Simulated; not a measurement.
# ScF3 (ReO3 type): equation of state and elastic constants

Aim: the bulk modulus of ScF3 (ReO3 type) from energies at several volumes around the relaxed one, then the elastic tensor.

Program: an electronic-structure code. Level of theory: DFT PBE, scalar-relativistic, plane waves, PAW. These are calculated values, not measurements.

## (1) The system as given

Symmetry: Pm-3m, No. 221, cubic system. Conventional cell: a = 4.063 Å, b = 4.063 Å, c = 4.063 Å, α = 90.00°, β = 90.00°, γ = 90.00°. Sc (site symmetry m-3m) is surrounded by 6 F at 2.03 Å. F (site symmetry 4/mmm) has 2 Sc at 2.03 Å as nearest neighbours.

Coordinates:

```cif
data_structure
_symmetry_space_group_name_H-M 'Pm-3m'
_symmetry_Int_Tables_number 221
_cell_length_a 4.0631
_cell_length_b 4.0631
_cell_length_c 4.0631
_cell_angle_alpha 90.000
_cell_angle_beta 90.000
_cell_angle_gamma 90.000
_cell_volume 67.08
loop_
_atom_site_label
_atom_site_type_symbol
_atom_site_symmetry_multiplicity
_atom_site_Wyckoff_symbol
_atom_site_fract_x
_atom_site_fract_y
_atom_site_fract_z
_atom_site_occupancy
Sc1 Sc 1 a 0.00000 0.00000 0.00000 1
F1 F 3 d 0.50000 0.00000 0.00000 1
```

An earlier run at PBE left this cell at 16.769 Å³/atom and 0.00 GPa (8×8×8 mesh).

Volume factors to run: 0.980, 1.020, 0.960, 1.040, 1.070, 1.100, 0.945.

## (2) At 0.980 of the relaxed volume

File input.yaml:

```yaml
crystal:
  lattice:
    - [4.0357943069, 0.0, 0.0]
    - [0.0, 4.0357943069, 0.0]
    - [0.0, 0.0, 4.0357943069]
  atoms:
    - { symbol: Sc, position: [0.0, 0.0, 0.0] }
    - { symbol: F, position: [0.5, 0.0, 0.0] }
    - { symbol: F, position: [0.0, 0.0, 0.5] }
    - { symbol: F, position: [0.0, 0.5, 0.0] }
basis:
  ecutwfc: 420
  ecutrho_ratio: 4
kpoints:
  mp_grid: { grid: [8, 8, 8] }
hamiltonian:
  xc: pbe
scf:
  occupations: { method: gaussian, width: 0.05 }
output:
  forces: true
  stress: true
  eigenvalues: true
```

On the command line:

```console
$ dft run input.yaml --threads 4 --pin off --max-ram 7168MiB --backend cpu --events-out ev --progress --plain --runs-dir out
```

The runs that follow: Scaling the volume by 1.020; Scaling the volume by 0.960; Volume × 1.040; At 1.070 of the relaxed volume; At 1.100 of the relaxed volume; At 0.945 of the relaxed volume; The elastic tensor from strained cells.

Before running it: what results should come out? Wanted: V0; B0; B0′; scatter of the fit; C11, C12, C44; K, G, E; Poisson's ratio.

**Answer**, as computed:

| quantity | value |
| --- | --- |
| V0 | 16.768 Å³/atom |
| B0 | 90 GPa |
| B0′ | 4.4 |
| scatter of the fit | 0.025 meV/atom |
| C11, C12, C44 | 232, 18, 19 GPa |
| K, G, E (Hill) | 90, 41, 107 GPa |
| Poisson's ratio | 0.30 |

In words: The fitted minimum lies at 16.77 Å³/atom, and the bulk modulus is 90 GPa. One per cent of compression takes about 0.90 GPa. The gap on the mesh shrinks from 6.44 to 5.63 eV as the cell expands over this range. All eigenvalues of the tensor are positive, so the cell is mechanically stable. K/G = 2.19 lies over Pugh's 1.75, an empirical mark of ductile behaviour drawn from metals, and the universal anisotropy index of 4.68 is large. The bulk moduli from the tensor and from the fit agree within 1 %. These are values at 0 K without zero-point motion.

Wall times with 4 atoms in the input, where recorded: PBE single point (8 runs), 0.6 to 7.5 s each; PBE elastic-constant run, 8.1 s. They ran on 4 threads of Arm Neoverse V2. Each time covers all that its run computed. The hosts were shared, and the program was a development build.
